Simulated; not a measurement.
input.yaml

```yaml
crystal:
  lattice:
    - [3.4041992889, 0.0, 0.0]
    - [-1.7020996445, 2.9481230637, 0.0]
    - [0.0, 0.0, 5.4844604965]
  atoms:
    - { symbol: Ho, position: [0.3333333333, 0.6666666667, 0.25], spin: 3.484 }
    - { symbol: Ho, position: [0.6666666667, 0.3333333333, 0.75], spin: 3.484 }
hamiltonian:
  xc: pbesol
  pseudopotentials:
    kind: paw
    paw:
      Ho: "pseudopotentials/Ho.paw"
basis:
  ecutwfc: 420
  fft_grid_basis: typed
kpoints:
  mp_grid: { grid: [14, 14, 7], shift: [0, 0, 0] }
magnetization:
  spin_polarized: true
scf:
  occupations: { method: fermi_dirac, width: 0.05 }
output:
  stress: true
```

Output

```
Warning: the record states the generating functional pbe (its physics header spells it `PBE`), which answers neither for hamiltonian.xc's functional nor for the pbesol family's — results may be inconsistent (PPs are generated against a specific XC)
Warning: where this run starts from atoms, the 4f shell of Ho (site 0, from 0) starts with a moment of 3.52 μB, by Hund's first rule and in the place of the 3.48 μB that the deck gives it, the electrons of either spin spread evenly over its orbitals. The first iterations hold it so, then one of them chooses the order of the orbitals in the run's own bands; that SCF has its whole band count from the start. From atoms the spins of two such shells start parallel, and a state with them opposed can lie lower; the other sense is tried behind the close alone, where the run goes by scf.lower_state_search: standard or full and nothing bars that. To start from spheres of the given moment, with no order chosen, type scf.initial_density.shell_occupations: []
Warning: where this run starts from atoms, the 4f shell of Ho (site 1, from 0) starts with a moment of 3.52 μB, by Hund's first rule and in the place of the 3.48 μB that the deck gives it, the electrons of either spin spread evenly over its orbitals. The first iterations hold it so, then one of them chooses the order of the orbitals in the run's own bands; that SCF has its whole band count from the start. From atoms the spins of two such shells start parallel, and a state with them opposed can lie lower; the other sense is tried behind the close alone, where the run goes by scf.lower_state_search: standard or full and nothing bars that. To start from spheres of the given moment, with no order chosen, type scf.initial_density.shell_occupations: []
Engine: dft, x86_64-unknown-linux-gnu
Pseudopotentials: kind: paw
Pseudopotential: Ho, paw, valence charge 21, recommended cutoff 420 eV (normal) 
Functional definition: PBEsol
  exchange = pbesol_x
  correlation = pbesol_c
Crystal: 2 atoms, lattice volume = 55.042 Å³
Basis set: ecut = 420 eV, 1087 PW (Γ)
Bands: 30, of which v1, the nominal top of the filled ones, is band 21 counted from 1 (20 counted from 0)
Symmetry: 24 space group operations
Space group: P63/mmc (ITA 194), of the structure as read, at distance tolerance 3.8e-5 Å
Magnetic group: BNS 194.263 (UNI 1493), of the structure as read, at distance tolerance 3.8e-5 Å
k-points: 96 of 1372
Non-local potential: Ho, projectors of the file, l = 0: 3, l = 1: 2, l = 2: 2, l = 3: 3
PAW form: soft (Blöchl's): semilocal exchange-correlation on the pseudo side does not see the compensation charge
PAW frozen core: Ho, regenerated for the run's functional, and the local potential with it (the file was generated under x = pbe(κ = 0.804, μ = 0.2195149727645171), c = pbe(β = 0.06672455060314922))
PAW one-centre angular grid: Ho, 590 points (default); XC on 64 Gauss nodes
Initial density: superposition of atomic densities (chi_scale 0.1, normalization cell)
Initial wavefunctions: pseudopotential atomic-orbital guess
Functional: x = pbesol(κ = 0.804, μ = 0.12345679012345678), c = pbesol(β = 0.046)
SCF iter   1: F=—  HF=-22416.758478 eV  |F-HF|=—  |Δ(HF+E_count)|=         —  Δρ=2.93e-2 (↑1.05e-2 ↓2.93e-2)  dr2=7.48e-1  dr2_m=4.79e-2  M=6.947 μB ∫|m|=7.091 μB  β_m=0.30  ethr=3.10e-3  ⟨swp⟩=5.4  Hψ=22314  notcnv=0  defer=12
spin=Collinear: Kerker preconditioning applied to the charge; magnetization (m = ρ↑ − ρ↓) channel mixes plain (no charge-response kernel on spin).
SCF iter   2: F=—  HF=-22415.266222 eV  |F-HF|=—  |Δ(HF+E_count)|=    1.49e0  Δρ=1.57e-2 (↑3.96e-3 ↓1.57e-2)  dr2=1.82e-1  dr2_m=2.84e-2  M=6.921 μB ∫|m|=7.090 μB  β_m=0.42  ethr=1.78e-3  ⟨swp⟩=2.7  Hψ=11438  notcnv=0  defer=7
SCF iter   3: F=—  HF=-22415.174588 eV  |F-HF|=—  |Δ(HF+E_count)|=   9.16e-2  Δρ=1.24e-2 (↑3.09e-3 ↓1.24e-2)  dr2=1.20e-1  dr2_m=1.50e-2  M=6.903 μB ∫|m|=7.150 μB  β_m=0.50  ethr=4.34e-4  ⟨swp⟩=3.6  Hψ=12040  notcnv=0  defer=12
SCF iter   4: F=—  HF=-22414.866240 eV  |F-HF|=—  |Δ(HF+E_count)|=   3.08e-1  Δρ=1.78e-3 (↑1.78e-3 ↓1.56e-3)  dr2=3.69e-3  dr2_m=4.58e-4  M=6.853 μB ∫|m|=7.224 μB  β_m=0.75  ethr=2.86e-4  ⟨swp⟩=3.0  Hψ=12391  notcnv=0  defer=12
SCF iter   5: F=—  HF=-22414.868618 eV  |F-HF|=—  |Δ(HF+E_count)|=         —  Δρ=2.52e-2 (↑1.80e-3 ↓2.52e-2)  dr2=4.78e-2  dr2_m=8.02e-2  M=7.012 μB ∫|m|=7.188 μB  β_m=0.75  ethr=8.79e-6  ⟨swp⟩=2.0  Hψ=11856  notcnv=0  defer=12
...
SCF iter  14: F=—  HF=-22415.542706 eV  |F-HF|=—  |Δ(HF+E_count)|=   1.20e-5  Δρ=4.45e-5 (↑1.53e-5 ↓4.45e-5)  dr2=4.39e-7  dr2_m=2.03e-7  M=6.961 μB ∫|m|=7.081 μB  β_m=0.99  ethr=3.69e-9  ⟨swp⟩=2.0  Hψ=14726  notcnv=0  defer=52
SCF iter  15: F=—  HF=-22415.542717 eV  |F-HF|=—  |Δ(HF+E_count)|=   1.09e-5  Δρ=2.45e-5 (↑1.62e-5 ↓2.45e-5)  dr2=2.41e-7  dr2_m=7.66e-8  M=6.961 μB ∫|m|=7.080 μB  β_m=1.00  ethr=1.04e-9  ⟨swp⟩=3.3  Hψ=19104  notcnv=0  defer=52
SCF iter  16: F=—  HF=-22415.542718 eV  |F-HF|=—  |Δ(HF+E_count)|=   1.55e-6  Δρ=2.04e-5 (↑9.65e-6 ↓2.04e-5)  dr2=2.72e-7  dr2_m=4.58e-8  M=6.962 μB ∫|m|=7.080 μB  β_m=1.00  ethr=5.73e-10  ⟨swp⟩=2.6  Hψ=17688  notcnv=0  defer=52
SCF iter  17: F=—  HF=-22415.542719 eV  |F-HF|=—  |Δ(HF+E_count)|=   5.38e-7  Δρ=4.45e-6 (↑4.45e-6 ↓4.25e-6)  dr2=1.03e-8  dr2_m=6.36e-9  M=6.962 μB ∫|m|=7.080 μB  β_m=1.00  ethr=5.73e-10  ⟨swp⟩=2.1  Hψ=15078  notcnv=0  defer=52
SCF iter  18: F=—  HF=-22415.542719 eV  |F-HF|=—  |Δ(HF+E_count)|=   3.69e-8  Δρ=2.07e-6 (↑1.35e-6 ↓2.07e-6)  dr2=4.40e-10  dr2_m=1.32e-9  M=6.963 μB ∫|m|=7.080 μB  β_m=1.00  ethr=2.44e-11  ⟨swp⟩=3.2  Hψ=19465  notcnv=0  defer=52
SCF iter  19: F=-22415.542719 eV  HF=-22415.542719 eV  |F-HF|=2.15e-10  |Δ(HF+E_count)|=   1.31e-8  Δρ=7.05e-7 (↑5.94e-7 ↓7.05e-7)  dr2=2.06e-10  dr2_m=1.63e-10  M=6.963 μB ∫|m|=7.080 μB  ethr=1.05e-12  ⟨swp⟩=2.5  Hψ=32387  notcnv=0
SCF 2 converged in 19 iterations: F = -22415.542719 eV  dr2 = 2.06e-10
SCF converged after 19 iterations
Magnetization: 6.9626 μB (24.4813 up, 17.5187 down)
Absolute magnetization: 7.0736 μB (∫|ρ↑−ρ↓|, with the PAW one-centre terms)
Spin contamination: 0.1573 ħ² per cell (⟨S²⟩ above its minimum at these occupations)
Per-site moments (μB) at R_I (Å): [(3.500000284092124, 1.3917021524696234), (3.5000002840921236, 1.3917021524696234)]
Free energy (F): -22415.542719 eV
Harris-Foulkes:  -22415.542719 eV  (|F-HF|=2.15e-10)
Internal energy: -22415.452103 eV  (E = F + TS)
E sigma→0 (E₀):  -22415.497411 eV
Entropy (-TS):   -0.090616 eV (-45.308 meV/atom)
Fermi energy:    14.301918 eV
--- Per-component energies (eV) ---
  E_band       = 100.128613
  E_kinetic    = 742.462741
  E_local      = -7321.273800  (includes V_loc(G=0)·N_el)
  E_nonlocal   = 1270.164734
  E_hartree    = 3143.261943
  E_xc         = -385.810492
  E_vxc        = -444.862209  (∫ρ·V_xc dr)
  E_paw        = -13791.532712  (= ΣΔE_a)
  E_vpaw       = -432.885348  (= ΣTr[D̂ρ^β])
  E_aug_tail   = 0.000061  (compensation charges beyond the density's cutoff)
  E_ewald      = -6074.506759
  E_core_change = 1.782181  (= ΣΔE_core)
  E_smearing   = -0.090616  (= −TS)
  E_closure    = -0.000000  (closes the sum)
  Σ components = -22415.542719   (vs F -22415.542719, Δ=0.00e0)
--- Stress (GPa, compression-positive) ---
        4.043128      -0.000000      -0.000000
        0.000000       4.043128      -0.000000
       -0.000000      -0.000000       4.108276
  P = ⅓ Tr σ = 4.0648 GPa (40.648 kbar)
--- Band table (eV; the first three rows and the last of 288) ---
  k-point 0 ↑: bands = ["-33.6221", "-33.5289", "-9.1469", "-8.3005", "-8.3005", "-8.1627", "-8.1627", "-8.1215", "8.9937", "11.3630", "11.3630", "11.3986", "11.3986", "11.4009", "11.4278", "11.8640", "11.9286", "12.0061", "12.1210", "12.1564", "12.1564", "12.1656", "12.1656", "12.1904", "16.0318", "16.7104", "16.7104", "16.8552", "17.4977", "17.4977"]
  k-point 1 ↑: bands = ["-33.6176", "-33.5336", "-9.1004", "-8.2937", "-8.2937", "-8.1772", "-8.1696", "-8.1696", "9.1634", "11.3645", "11.3645", "11.3966", "11.3966", "11.4017", "11.4251", "11.8475", "11.9272", "12.0126", "12.0995", "12.1429", "12.1563", "12.1563", "12.1699", "12.1699", "15.8414", "16.6319", "16.6319", "16.7014", "17.3615", "17.3615"]
  k-point 2 ↑: bands = ["-33.6047", "-33.5466", "-8.9680", "-8.3303", "-8.2748", "-8.2748", "-8.1889", "-8.1889", "9.6439", "11.3691", "11.3691", "11.3913", "11.3913", "11.4040", "11.4177", "11.6832", "11.9245", "11.9720", "12.0301", "12.1057", "12.1604", "12.1604", "12.1751", "12.1751", "15.5497", "16.3110", "16.5377", "16.5377", "17.0580", "17.0580"]
  k-point 143 ↓: bands = ["-32.0122", "-32.0045", "-7.8877", "-7.7752", "-7.7569", "-7.5179", "-7.4319", "-7.3579", "13.4706", "13.8606", "13.9904", "14.0791", "14.0854", "14.1566", "14.2264", "14.2350", "14.2537", "14.3157", "14.3928", "14.5178", "14.8877", "14.8890", "14.9959", "15.0071", "15.0146", "15.1442", "16.1580", "16.2158", "17.7963", "20.7896"]
```

Open f shells have many self-consistent states, so the state found may not be the lowest.

Cost: the PBEsol equation of state behind this (2 atoms in its input) took 94 s of wall time on 4 threads (processor not recorded). The program was a development build.
